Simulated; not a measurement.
TaAlO$_{4}$ (F-43m) at 3 levels of theory

One geometry, relaxed with PBE; plane waves with PAW potentials, scalar-relativistic unless the row names spin-orbit coupling. No spin polarisation but for the spin–orbit row. Gaps are the least over mesh and band path; pressure is positive in compression, and isn't given for hybrids.

```
Ta Al O
1.0
     0.00000    4.16662    4.16662
     4.16662    0.00000    4.16662
     4.16662    4.16662    0.00000
Ta Al O
1 1 4
Direct
  0.00000 0.00000 0.00000
  0.25000 0.25000 0.25000
  0.12812 0.61565 0.12812
  0.12812 0.12812 0.61565
  0.61565 0.12812 0.12812
  0.12812 0.12812 0.12812
```

| level | cutoff (eV) | k mesh | gap (eV) | pressure (GPa) |
| --- | --- | --- | --- | --- |
| PBE | 420 | 6×6×6 | 4.92 | 0.0 |

Task: What comes out on the same cell with HSE06, PBE with spin-orbit coupling?

Result:
```csv
level,cutoff (eV),k mesh,gap (eV),pressure (GPa)
HSE06,420,4×4×4,6.41,-
PBE with spin-orbit coupling,420,6×6×6,4.92,-0.1
```

Spin-orbit coupling matters for the bands of heavy elements and enters only rows that name it.

The structure comes from a generated guess; another structure or a mixture of phases may lie lower.

Wall time of the runs with 6 atoms in the input, where recorded: PBE cell relaxation, 13 s; PBE single point with spin-orbit coupling, 75 s; PBE single point, 93 s; HSE06 single point, 6.4 min. They ran on one thread of AMD EPYC 7B13 (Zen 3). This isn't a like-for-like benchmark. The hosts were shared with other jobs. The program was a development build.
